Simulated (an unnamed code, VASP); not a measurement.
# Two plane-wave programs on ZrO2

The input INCAR:

```
SYSTEM = ZrO2
PREC = Accurate ; ENCUT = 520
EDIFF = 1E-8 ; ISMEAR = -1
SIGMA = 0.025 ; LREAL = .FALSE.
LASPH = .TRUE. ; NELM = 100
ALGO = Fast ; ISIF = 2
LWAVE = .FALSE. ; LCHARG = .FALSE.
GGA = PE ; LEFG = .TRUE.
NBANDS = 60
```

The input KPOINTS:

```
Automatic mesh
0
G
  4 4 4
  0 0 0
```

Contents of POSCAR:

```
ZrO2
1.0
    5.2600000000      0.0000000000      0.0000000000
    0.0000000000      5.0680000000      0.0000000000
    0.0000000000      0.0000000000      5.0770000000
Zr O
4 8
Direct
    0.9689847542      0.7329413382      0.7535306187
    0.0310152458      0.2670586618      0.2535306187
    0.4689847542      0.2670586618      0.7535306187
    0.5310152458      0.7329413382      0.2535306187
    0.6314843328      0.9287076899      0.8894102066
    0.3685156672      0.0712923101      0.3894102066
    0.1314843328      0.0712923101      0.8894102066
    0.8685156672      0.9287076899      0.3894102066
    0.7671721581      0.4609681255      0.0010591747
    0.2328278419      0.5390318745      0.5010591747
    0.2671721581      0.5390318745      0.0010591747
    0.7328278419      0.4609681255      0.5010591747
```

Input for the unnamed code:

```yaml
crystal:
  lattice:
    - [5.26, 0.0, 0.0]
    - [0.0, 5.068, 0.0]
    - [0.0, 0.0, 5.077]
  atoms:
    - { symbol: Zr, position: [0.9689847542, 0.7329413382, 0.7535306187] }
    - { symbol: Zr, position: [0.0310152458, 0.2670586618, 0.2535306187] }
    - { symbol: Zr, position: [0.4689847542, 0.2670586618, 0.7535306187] }
    - { symbol: Zr, position: [0.5310152458, 0.7329413382, 0.2535306187] }
    - { symbol: O, position: [0.6314843328, 0.9287076899, 0.8894102066] }
    - { symbol: O, position: [0.3685156672, 0.0712923101, 0.3894102066] }
    - { symbol: O, position: [0.1314843328, 0.0712923101, 0.8894102066] }
    - { symbol: O, position: [0.8685156672, 0.9287076899, 0.3894102066] }
    - { symbol: O, position: [0.7671721581, 0.4609681255, 0.0010591747] }
    - { symbol: O, position: [0.2328278419, 0.5390318745, 0.5010591747] }
    - { symbol: O, position: [0.2671721581, 0.5390318745, 0.0010591747] }
    - { symbol: O, position: [0.7328278419, 0.4609681255, 0.5010591747] }
kpoints:
  mp_grid: { grid: [4, 4, 4] }
scf:
  occupations: { method: fermi_dirac, width: 0.025 }
hamiltonian:
  xc: pbe
  pseudopotentials: { kind: paw }
output:
  forces: true
  stress: true
  populations: true
  efg:
    quadrupole_moments_barn: { Zr: -0.176, O: -0.02558 }
    contact_densities: true
```

Measurements of this composition are mostly on another form, of space group No. 14.

Alike in both runs: task electric field gradients; functional PBE; k mesh 4 × 4 × 4; occupations fermi-dirac, width 0.025 eV; no spin polarisation.

|  | VASP | unnamed code |
| --- | --- | --- |
| version | VASP 6.6.1 | unnamed code |
| potentials or method | VASP PAW PBE potentials, release 64 (Zr_sv, O) | plane-wave PAW, scalar-relativistic |
| plane-wave cutoff (eV) | 520 | 420 |
| valence electrons in the cell | 96 | 96 |

```csv
,VASP,unnamed code,unnamed code less VASP
gap on the k mesh at the Fermi level (eV),3.90,3.91,+0.008
pressure (GPa),5.9,5.5,-0.35
largest component of the traceless stress (GPa),0.41,0.47,+0.061
rms of the force components (eV/Å),0.010,0.004,-0.0056
Vzz of the field gradient on the site that differs most (V/Å²),-24.1,-25.3,-1.17
```

Atom by atom the forces differ by 0.007 eV/Å (rms over components). The unnamed code warned: «gradients_without_spin_orbit».

A k mesh can miss the band edges. A hybrid or GW would open this gap; PBE tends to underestimate it.

Cost of the runs:

|  | unnamed code | VASP |
| --- | --- | --- |
| wall time | 27 s | not given |
| run on | 1 thread | 1 core |
| processor | Arm Neoverse V1 | Intel Xeon Platinum 8488C (Sapphire Rapids) |
| launch command | `dft run input.yaml --threads 1 --pin off --max-ram 3072MiB --backend cpu --events-out ev --progress --plain --runs-dir out` | `mpirun -np 1 vasp_std > vasp.out` |

Each run was timed once on a host shared with other jobs, which can slow it. A time includes anything else that the run computed. The unnamed code was a development build.
